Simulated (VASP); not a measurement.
# HfSiO4 (Cmcm) in VASP: further runs, part 2 of 3

VASP 6.6.1. The steps go on from the part before.

**3. Relaxation of cell and atoms, PBE**

This run uses another cell than the first one, of 13.44 Å³/atom, 1.197 times its volume.

The input, INCAR:

```
PREC     = Normal         # precision mode
ENCUT    = 520            # plane-wave cutoff, eV
EDIFF    = 1E-4           # SCF threshold, eV
ISMEAR   = 0              # smearing method
SIGMA    = 0.15           # smearing width, eV
LREAL    = Auto         
LASPH    = True           # aspherical terms in the spheres
NELM     = 60             # most SCF steps
ALGO     = Fast           # electronic algorithm
ISIF     = 3              # what is computed and relaxed
LWAVE    = False          # write WAVECAR
LCHARG   = False          # write CHGCAR
GGA      = PE             # functional
IBRION   = 2              # ionic algorithm
NSW      = 24             # ionic steps
EDIFFG   = -0.08          # ionic threshold
KPAR     = 2
```

The input, KPOINTS:

```
Automatic mesh
0
Gamma
  3 3 3
```

The input, POSCAR:

```
HfSiO4
1.0
    0.0000000000      4.3201865600      4.3201865600
    4.3201865600      0.0000000000      4.3201865600
    4.3201865600      4.3201865600      0.0000000000
Hf Si O
2 2 8
Direct
    0.2500000000      0.2500000000      0.2500000000
    0.7500000000      0.7500000000      0.7500000000
    0.5000000000      0.5000000000      0.5000000000
    0.0000000000      0.0000000000      0.0000000000
    0.8920854700      0.8920854700      0.8920854700
    0.8920854700      0.8920854700      0.3237435900
    0.8920854700      0.3237435900      0.8920854700
    0.3237435900      0.8920854700      0.8920854700
    0.1079145300      0.1079145300      0.1079145300
    0.1079145300      0.1079145300      0.6762564100
    0.1079145300      0.6762564100      0.1079145300
    0.6762564100      0.1079145300      0.1079145300
```

Potentials or basis: VASP PAW PBE potentials, release 64 (Hf_pv, Si, O).

Command:

```bash
cat potpaw_PBE.64/Hf_pv/POTCAR potpaw_PBE.64/Si/POTCAR potpaw_PBE.64/O/POTCAR > POTCAR
mpirun -np 2 vasp_std > vasp.out
```

OUTCAR:

```text
PREC = Normal
   ENCUT = 520
   EDIFF = 1E-4
   ISMEAR = 0
   LREAL = Auto
   LASPH = True
   NELM = 60
   ISIF = 3
   GGA = PE
   IBRION = 2
   NSW = 24
   EDIFFG = -0.08

 ion  position               nearest neighbor table
   1  0.250  0.250  0.250-   9 2.13  10 2.13  11 2.13  12 2.13
   2  0.750  0.750  0.750-   5 2.13   6 2.13   7 2.13   8 2.13
   3  0.500  0.500  0.500-
   4  0.000  0.000  0.000-   6 1.62   7 1.62   8 1.62  10 1.62  11 1.62  12 1.62   9 1.62   5 1.62

   5  0.892  0.892  0.892-   4 1.62  10 1.86  11 1.86  12 1.86   2 2.13
   6  0.892  0.892  0.324-   4 1.62  11 1.86  12 1.86   9 1.86   2 2.13
   7  0.892  0.324  0.892-   4 1.62  10 1.86  12 1.86   9 1.86   2 2.13
   8  0.324  0.892  0.892-   4 1.62  10 1.86  11 1.86   9 1.86   2 2.13
   9  0.108  0.108  0.108-   4 1.62   6 1.86   7 1.86   8 1.86   1 2.13
  10  0.108  0.108  0.676-   4 1.62   7 1.86   8 1.86   5 1.86   1 2.13
  11  0.108  0.676  0.108-   4 1.62   6 1.86   8 1.86   5 1.86   1 2.13
  12  0.676  0.108  0.108-   4 1.62   6 1.86   7 1.86   5 1.86   1 2.13

  LATTYP: Found a face centered cubic cell.
 ALAT       =     8.6403731200

  Lattice vectors:

 A1 = (   0.0000000000,   4.3201865600,   4.3201865600)
 A2 = (   4.3201865600,   0.0000000000,   4.3201865600)
 A3 = (   4.3201865600,   4.3201865600,   0.0000000000)

Analysis of symmetry for initial positions (statically):
=====================================================================
 Subroutine PRICEL returns:
 Original cell was already a primitive cell.

 Routine SETGRP: Setting up the symmetry group for a
[... 144 lines left out ...]
   GGA     = PE    functional components
   LHFCALC =     F    Hartree Fock is set to
   AEXX    =    0.0000 exact exchange contribution
   IVDW    =     0    specifies the selected vdW correction
   LEPSILON=     F    determine dielectric tensor
   LRPA    =     F    only Hartree local field effects (RPA)
 conjugate gradient relaxation of ions
 non-spin polarized calculation
 RMM-DIIS sequential band-by-band and
 Gauss-broadening in eV      SIGMA  =   0.15
  energy-cutoff  :      520.00
  volume of cell :      161.26
 maximum number of plane-waves:      4336
   NGX = 23   NGY = 23   NGZ = 23

--------------------------------------- Ionic step        1  -------------------------------------------

 number of electron      75.9999987 magnetization

 Free energy of the ion-electron system (eV)
  ---------------------------------------------------
  ext. energy  EPLUGINS =         0.00000000
  ---------------------------------------------------
  free energy    TOTEN  =       -70.88575337 eV

  energy without entropy =      -70.75445029  energy(sigma->0) =      -70.82010183

 E-fermi :   4.0471     XC(G=0): -10.0764

 val. band max:        3.9952389514   @ k =  -0.3333   0.3333   0.0000
 cond. band min:       4.0531701702   @ k =   0.3333   0.0000   0.0000
 fundamental gap:      0.0579312188
 Fermi energy:         4.0471329801
[... 710 lines left out ...]
--------------------------------------- Ionic step        8  -------------------------------------------

 number of electron      76.0000044 magnetization

 Free energy of the ion-electron system (eV)
  ---------------------------------------------------
  ext. energy  EPLUGINS =         0.00000000
  ---------------------------------------------------
  free energy    TOTEN  =       -85.18042846 eV

  energy without entropy =      -85.03880720  energy(sigma->0) =      -85.10961783

 E-fermi :   1.9607     XC(G=0):  -9.5108

 val. band max:        1.9435292832   @ k =   0.3333   0.3333   0.0000
 cond. band min:       2.0122053027   @ k =  -0.3333   0.3333   0.0000
 fundamental gap:      0.0686760194
 Fermi energy:         1.9606909473
[... 229 lines left out ...]
  FREE ENERGIE OF THE ION-ELECTRON SYSTEM (eV)
  ---------------------------------------------------
  free  energy   TOTEN  =       -85.1804284613 eV

  energy  without entropy=      -85.0388072023  energy(sigma->0) =      -85.10961783

 reached required accuracy - stopping structural energy minimisation
```

OSZICAR:

```text
N       E                     dE             d eps       ncg     rms          rms(c)
DAV:   1     0.540471002952E+03    0.54047E+03   -0.41574E+04   360   0.160E+03
DAV:   2    -0.487728277206E+02   -0.58924E+03   -0.56450E+03   459   0.381E+02
DAV:   3    -0.957452191000E+02   -0.46972E+02   -0.46283E+02   427   0.103E+02
[... 119 lines left out ...]
RMM:   6    -0.851806956066E+02   -0.34983E-03   -0.27298E-03   368   0.185E-01    0.819E-01
RMM:   7    -0.851811128752E+02   -0.41727E-03   -0.11609E-03   332   0.119E-01    0.718E-01
RMM:   8    -0.851806886603E+02    0.42421E-03   -0.23633E-04   222   0.616E-02    0.282E-01
RMM:   9    -0.851803973254E+02    0.29133E-03   -0.50375E-04   266   0.680E-02    0.170E-01
RMM:  10    -0.851804284613E+02   -0.31136E-04   -0.26186E-05   192   0.219E-02
   8 F= -.85180428E+02 E0= -.85109618E+02  d E =-.155069E-01
```

CONTCAR:

```text
HfSiO4
   1.00000000000000
     0.0000000000000000    4.4848932642006467    4.4848932642006467
     4.4848932642006467    0.0000000000000000    4.4848932642006467
     4.4848932642006467    4.4848932642006467   -0.0000000000000000
  Hf              Si              O
     2     2     8
Direct
     0.2500000000000000    0.2500000000000000    0.2500000000000000
     0.7500000000000000    0.7500000000000000    0.7500000000000000
     0.5000000000000000    0.5000000000000000    0.5000000000000000
     0.0000000000000000    0.0000000000000000    0.0000000000000000
     0.8744688455275264    0.8744688455275264    0.8744688455275264
     0.8744688455275264    0.8744688455275264    0.3765934634174142
     0.8744688455275264    0.3765934634174142    0.8744688455275264
     0.3765934634174142    0.8744688455275264    0.8744688455275264
     0.1255311544724738    0.1255311544724738    0.1255311544724738
     0.1255311544724738    0.1255311544724738    0.6234065365825858
     0.1255311544724738    0.6234065365825858    0.1255311544724738
     0.6234065365825858    0.1255311544724738    0.1255311544724738

  0.00000000E+00  0.00000000E+00  0.00000000E+00
  0.00000000E+00  0.00000000E+00  0.00000000E+00
  0.00000000E+00  0.00000000E+00  0.00000000E+00
  0.00000000E+00  0.00000000E+00  0.00000000E+00
  0.00000000E+00  0.00000000E+00  0.00000000E+00
  0.00000000E+00  0.00000000E+00  0.00000000E+00
  0.00000000E+00  0.00000000E+00  0.00000000E+00
  0.00000000E+00  0.00000000E+00  0.00000000E+00
  0.00000000E+00  0.00000000E+00  0.00000000E+00
  0.00000000E+00  0.00000000E+00  0.00000000E+00
  0.00000000E+00  0.00000000E+00  0.00000000E+00
  0.00000000E+00  0.00000000E+00  0.00000000E+00
```

Wall time 3 min (2 MPI ranks of Intel Xeon Platinum 8488C (Sapphire Rapids), shared host); peak memory 0.22 GiB.

What came out:

- Free energy: -85.1804 eV
- Relaxed volume: 15.04 Å³/atom
- Relaxed cell: a = 6.343 Å, b = 6.343 Å, c = 6.343 Å, α = 60.00°, β = 60.00°, γ = 60.00°
- Space group after relaxing (to 0.05 Å): Fm-3m (No. 225)
- Energy gained by relaxing: 1191.2 meV/atom
- Ionic steps: 8
- Pressure after relaxing: 0.2 GPa
- Largest force after relaxing: 0.041 eV/Å
- Band gap on the k mesh: none (metal or under the smearing width)

Forces on the atoms (eV/Å):
```
Hf   0.000  0.000  0.000
Hf   0.000  0.000  0.000
Si   0.000  0.000  0.000
Si   0.000  0.000  0.000
O    0.024  0.024  0.024
O   -0.024 -0.024  0.024
O   -0.024  0.024 -0.024
O    0.024 -0.024 -0.024
O   -0.024 -0.024 -0.024
O    0.024  0.024 -0.024
O    0.024 -0.024  0.024
O   -0.024  0.024  0.024
```

The path:
| step | energy change (eV) | largest force (eV/Å) | pressure (GPa) | volume (Å³) |
| --- | --- | --- | --- | --- |
| 1 | 0.0000 | 13.8027 | 32.92 | 161.26 |
| 2 | 7.4124 | 14.8050 | 28.99 | 234.67 |
| 3 | -13.9453 | 1.5114 | -2.22 | 187.91 |
| 4 | -14.1976 | 0.6773 | -1.72 | 185.27 |
| 5 | -14.2798 | 0.0961 | -1.68 | 182.92 |
| 6 | -14.2792 | 0.2480 | -2.08 | 182.47 |
| 7 | -14.2689 | 0.3323 | 2.56 | 177.80 |
| 8 | -14.2947 | 0.0413 | 0.19 | 180.42 |

Final structure:
```
Hf Si O
1.0
     0.00000    4.48489    4.48489
     4.48489    0.00000    4.48489
     4.48489    4.48489    0.00000
Hf Si O
2 2 8
Direct
  0.25000 0.25000 0.25000
  0.75000 0.75000 0.75000
  0.50000 0.50000 0.50000
  0.00000 0.00000 0.00000
  0.87447 0.87447 0.87447
  0.87447 0.87447 0.37659
  0.87447 0.37659 0.87447
  0.37659 0.87447 0.87447
  0.12553 0.12553 0.12553
  0.12553 0.12553 0.62341
  0.12553 0.62341 0.12553
  0.62341 0.12553 0.12553
```

Caveat: the k mesh is coarse (spacing up to 0.42 Å⁻¹), so the values aren't converged; the relaxation stopped at a loose force limit of 0.08 eV/Å, so its end isn't a converged minimum. The run has no spin-orbit coupling, so splittings on Hf are missing.

(Part 2 of 3 ends here.)
